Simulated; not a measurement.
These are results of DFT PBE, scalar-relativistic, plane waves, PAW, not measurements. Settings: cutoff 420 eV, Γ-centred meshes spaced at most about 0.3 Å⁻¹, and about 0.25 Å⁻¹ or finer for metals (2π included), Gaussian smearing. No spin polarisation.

Temperature and zero-point effects are left out.

Two forms of Cd2HgO3 were relaxed alike.

A.

```
CELL_PARAMETERS angstrom
3.01782 -1.74090 0.00000
3.01782 1.74090 0.00000
-2.09346 0.00000 9.00082
ATOMIC_POSITIONS crystal
Cd 0.71797 0.71797 0.14877
Cd 0.28203 0.28203 0.85123
Hg 0.50000 0.50000 0.50000
O 0.42954 0.42954 0.27837
O 0.00000 0.00000 0.00000
O 0.57046 0.57046 0.72163
```

B.

```
CELL_PARAMETERS angstrom
-1.69808 1.69808 7.29505
1.69808 -1.69808 7.29505
1.69808 1.69808 -7.29505
ATOMIC_POSITIONS crystal
Cd 0.83260 0.83260 0.00000
Cd 0.16740 0.16740 0.00000
Hg 0.50000 0.50000 0.00000
O 0.00000 0.00000 0.00000
O 0.67010 0.67010 0.00000
O 0.32990 0.32990 0.00000
```

Task: Which would you expect to be lower, and how large is the difference?

Result: A is lower, by 90 meV/atom. A has space group C2/m (No. 12), 15.8 Å³/atom and no gap on its mesh; B has Cd and Hg ordered on rock salt sites, space group I4/mmm (No. 139), 14.0 Å³/atom and no gap. Counting O atoms around Cd and Hg (those within 1.25 times the shortest such distance or 1.15 times the sum of covalent radii; the shortest distance is added where it is long for a bond), A has Cd 6, Hg 2 and B has Cd 6, Hg 6 from 2.4 Å. The lower one is the more open, so pressure narrows the difference. Origin: A, invented, then shaken at random and relaxed again; B, invented. Checks on A: no imaginary mode at Γ (other wave vectors untested).

Spin–orbit coupling, which can matter for Hg, is left out. Cells relaxed within their symmetry can be saddle points.
